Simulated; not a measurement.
**Is this Cd₃HgO₄ structure stable?**

The cell was found from a structure generator's guess, not taken from experiment.

These are results of DFT PBE, scalar-relativistic, plane waves, PAW, not measurements. Plane waves to 420 eV, a 12×12×4 mesh through Γ for the 8-atom cell and 0.10 eV Gaussian smearing; no spin polarisation.

```cif
data_structure
_symmetry_space_group_name_H-M 'P4/mmm'
_symmetry_Int_Tables_number 123
_cell_length_a 3.3892
_cell_length_b 3.3892
_cell_length_c 9.6896
_cell_angle_alpha 90.000
_cell_angle_beta 90.000
_cell_angle_gamma 90.000
_cell_volume 111.30
loop_
_atom_site_label
_atom_site_type_symbol
_atom_site_symmetry_multiplicity
_atom_site_Wyckoff_symbol
_atom_site_fract_x
_atom_site_fract_y
_atom_site_fract_z
_atom_site_occupancy
Cd1 Cd 2 g 0.00000 0.00000 0.74639 1
Cd2 Cd 1 d 0.50000 0.50000 0.50000 1
Hg1 Hg 1 c 0.50000 0.50000 0.00000 1
O1 O 1 a 0.00000 0.00000 0.00000 1
O2 O 2 h 0.50000 0.50000 0.25634 1
O3 O 1 b 0.00000 0.00000 0.50000 1
```

Energies over the elements count from the elements' standard structures at the same level (O₂ as a molecule), with no fitted energy shifts. The references include crystalline Hg.

Task: These tests were run: energy against the elements; phonons on a 2×2×1 q mesh; elastic tensor. What do they show?

Result:

```csv
test,result
energy against the elements,−0.78 eV/atom
phonons on a 2×2×1 q mesh,imaginary modes down to 172i cm⁻¹
elastic tensor,least eigenvalue 29 GPa
```

It fails one test: phonons on a 2×2×1 q mesh. So it isn't even a local minimum.

These runs have no spin–orbit coupling, which can matter for Hg. The run for the phonons used a 12×12×4 k mesh and Fermi–Dirac smearing of 0.15 eV. The run for the elastic tensor used a 12×12×4 k mesh and Fermi–Dirac smearing of 0.15 eV.

Wall-clock times, where recorded: PBE single point (8 atoms), 1.8 s; PBE cell relaxation (8 atoms), 16 s; PBE elastic-constant run (8 atoms), 7.5 min; PBE phonon run, 15 min. They ran on 4 threads of Intel Xeon Platinum 8259CL (Skylake/Cascade Lake). Launch command: `dft run input.yaml --threads 4 --pin off --max-ram 8192MiB --backend cpu --events-out ev --progress --plain --runs-dir out`. Each time covers all that its run computed. The hosts were shared, so the times are rough. The program was a development build.
